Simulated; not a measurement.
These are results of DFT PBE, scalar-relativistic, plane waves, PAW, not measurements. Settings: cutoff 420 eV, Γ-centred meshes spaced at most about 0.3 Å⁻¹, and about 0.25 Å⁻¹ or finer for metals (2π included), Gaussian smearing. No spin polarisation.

Each guess is relaxed in cell and atoms at zero pressure, on a coarse mesh first where it starts far from rest and then on a converged one. The steps can't lower the symmetry of the start, but it can rise. Energies are static (0 K, no zero-point motion).

Two unrelaxed guesses for Cd2SnO3:

A.

Space group Cmmm (No. 65). a = 4.875 Å, b = 10.314 Å, c = 3.839 Å, α = 90.00°, β = 90.00°, γ = 90.00°
```json
{"atom": "Cd", "site": "4j", "symmetry": "m2m", "x": "0.0000", "y": "0.3450", "z": "0.5000"}
{"atom": "Sn", "site": "2a", "symmetry": "mmm", "x": "0.0000", "y": "0.0000", "z": "0.0000"}
{"atom": "O", "site": "4j", "symmetry": "m2m", "x": "0.5000", "y": "0.3546", "z": "0.5000"}
{"atom": "O", "site": "2b", "symmetry": "mmm", "x": "0.5000", "y": "0.0000", "z": "0.0000"}
```

B.

Space group P4/mmm (No. 123). a = 3.400 Å, b = 3.400 Å, c = 10.766 Å, α = 90.00°, β = 90.00°, γ = 90.00°
| atom | site | symmetry | x | y | z |
| --- | --- | --- | --- | --- | --- |
| Cd | 2g | 4mm | 0.0000 | 0.0000 | 0.3334 |
| Sn | 1a | 4/mmm | 0.0000 | 0.0000 | 0.0000 |
| O | 2h | 4mm | 0.5000 | 0.5000 | 0.1787 |
| O | 1d | 4/mmm | 0.5000 | 0.5000 | 0.5000 |

Task: Do they relax into the same structure? If not, which is lower?

Result: No. A ends lower, by 0.33 eV/atom. A: Cmmm at 16.1 Å³/atom → Cmmm at 16.1 Å³/atom; B: P4/mmm at 20.7 Å³/atom → P4/mmm at 13.5 Å³/atom. Counting O atoms around Cd and Sn (those within 1.25 times the shortest such distance or 1.15 times the sum of covalent radii; a plus sign parts nearer from farther groups; the shortest distance is added where it is long for a bond), the end of A has Cd 1+4, Sn 6 from 2.4 Å and the end of B has Cd 8 from 2.6 Å, Sn 8 from 2.7 Å. End of A. Conventional cell: a = 4.894 Å, b = 10.781 Å, c = 3.651 Å. Cd is surrounded by 1 O at 2.20 Å and 4 O at 2.43–2.45 Å; Sn is surrounded by 6 O at 2.42–2.45 Å; O on a site of symmetry m2m is surrounded by 1 Cd at 2.20 Å, 2 Sn at 2.42 Å and 2 Cd at 2.45 Å; 1 more site not described. End of B. Conventional cell: a = 2.990 Å, c = 9.085 Å. Around Cd lie 8 O at 2.56–2.57 Å, 5 Cd at 2.91–2.99 Å and 1 Sn at 3.09 Å; Sn has 8 O at 2.68 Å, 4 Sn at 2.99 Å and 2 Cd at 3.09 Å; around O on a site of symmetry 4mm lie 4 Cd at 2.56 Å, 4 Sn at 2.68 Å, 5 O at 2.90–2.99 Å and 1 O at 3.28 Å; 1 more site not described.

Ends held by symmetry can be saddle points. Neither end is the lowest form computed: that has space group P4mm (No. 99) and lies 145 meV/atom below the better end. Some structure types and database cells were kept out of the candidates from the start, so a known form may be missing.
